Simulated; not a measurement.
Structure: a 12-atom cell of MoWSe4 built on the 2H bulk structure (relaxed group Pmmn), at its r2SCAN+rVV10 minimum. Around Mo lie 6 Se at 2.53 Å; around Se lie 1 W at 2.52 Å and 2 Mo at 2.53 Å; around W lie 6 Se at 2.52–2.53 Å; around Se lie 2 W at 2.53 Å and 1 Mo at 2.53 Å.

Space group Pmmn:1 (No. 59). a = 3.303 Å, b = 13.117 Å, c = 5.723 Å, α = 90.00°, β = 90.00°, γ = 90.00°
```
atom  site  symmetry       x       y       z
  Mo    2a       mm2  0.5000  0.5000  0.5822
  Se    4e       m..  0.0000  0.6267  0.4164
   W    2b       mm2  0.0000  0.5000  0.0845
  Se    4e       m..  0.5000  0.6265  0.9168
```

3 runs of a plane-wave code on this cell differ in the functional (and in the settings that go with it). Levels are in eV from each run's valence top; v1 is the last filled band, c1 the first empty one.

Run A, mean stress +1.3 GPa (compression positive):
```tsv
point	v2	v1	c1	c2
Γ	-1.01	0.00	1.87	1.91
X	-0.79	-0.79	1.43	1.43
S	-0.81	-0.81	1.63	1.63
Y	-0.22	-0.22	1.89	1.89
Z	-1.21	-1.15	1.39	1.46
U	-1.12	-1.12	1.73	1.73
```

Run B, mean stress -1.5 GPa (compression positive):
```tsv
point	v2	v1	c1	c2
Γ	-1.10	0.00	2.36	2.41
X	-0.80	-0.80	1.82	1.82
S	-0.83	-0.83	2.03	2.03
Y	-0.24	-0.24	2.38	2.38
Z	-1.30	-1.24	1.79	1.88
U	-1.18	-1.18	2.22	2.22
```

Run C, mean stress +3.0 GPa (compression positive):
```tsv
point	v2	v1	c1	c2
Γ	-0.99	0.00	1.77	1.81
X	-0.74	-0.74	1.33	1.33
S	-0.77	-0.77	1.54	1.54
Y	-0.20	-0.20	1.78	1.78
Z	-1.17	-1.11	1.26	1.33
U	-1.02	-1.02	1.63	1.63
```

Question: Match the runs to PBE, r2SCAN, HSE06.

Answer: A is r2SCAN, B is HSE06, C is PBE. In order of the gap: PBE 0.93, r2SCAN 1.05, HSE06 1.43 eV.

These are computed values for a spin-unpolarised cell that may be hypothetical; none is a measurement.

No spin-orbit coupling is included; it can move band edges with weight on the heavy atoms by tenths of an eV.

The stress of a hybrid is loosely converged in these runs.

The meshes of the hybrids are coarse, so their gaps aren't converged to the digits shown.

Time and hardware: 5 timed runs behind this (inputs of 12 atoms) took 22 s to 4.1 min of wall time each (median 43 s), on one NVIDIA H100 GPU, with 2 threads of AMD EPYC 7R13 (Zen 3). Of these: r2SCAN single point, 34 s; PBE band structure, 43 s; r2SCAN+rVV10 relaxation, 77 s; HSE06 single point, 4.1 min. Each time covers all that its run computed. The hosts were shared, so the times are rough. The program was a development build.
